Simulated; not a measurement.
**Formation energy of ThAs (CrB-type structure)**

The computed numbers are results of PBE, scalar-relativistic (no spin polarisation) in a plane-wave PAW code at 420 eV, 10×10×8 k-mesh, Gaussian smearing of 0.05 eV. The datasets are the program's generated set soft_2.

The start was a prototype's sites filled with these elements. The Crystallography Open Database lists the compound in space group Fm-3m (rock salt), so this is a trial structure.

Symmetry: Cmcm, No. 63, orthorhombic system. The conventional cell has a = 3.938 Å, b = 11.557 Å, c = 4.572 Å, α = 90.00°, β = 90.00°, γ = 90.00°. Th (site symmetry m2m) has 7 As at 3.02 to 3.39 Å as nearest neighbours. As (site symmetry m2m) has 7 Th at 3.02 to 3.39 Å and 2 As at 3.43 Å as nearest neighbours. (Shells end 15 % past the nearest neighbour.)

The elements were computed in their standard states with the same datasets, cutoff and functional (metals past bismuth relaxed, though not below 94.5 % of their measured volumes, the rest of the way estimated from pressure and bulk modulus). Absolute energies hang on the potentials; compare differences alone.

Energy of the relaxed cell (4 atoms, smearing extrapolated to zero): -36184.271 eV. Elements, in eV/atom: Th -13233.677, As -4856.136.

**Question.** What is the formation energy?

**Answer.** [-36184.271 − (2 × -13233.677 + 2 × -4856.136)] / 4 = -1.16 eV/atom, or -112 kJ per mole of atoms.

The value is for 0 K, without zero-point energy. A negative value shows stability against the elements alone, not against other compounds or structures.

A formal count (Th⁴⁺, As³⁻) leaves 1 electron a formula unit beyond the anions' closed shells. It goes into the bands above the anion p states, which fits the metal found.

No spin–orbit coupling, a notable omission for heavy elements.

Cost: the PBE single point behind this (4 atoms in its input) took 73 s on 2 threads (processor not recorded). The program was a development build.
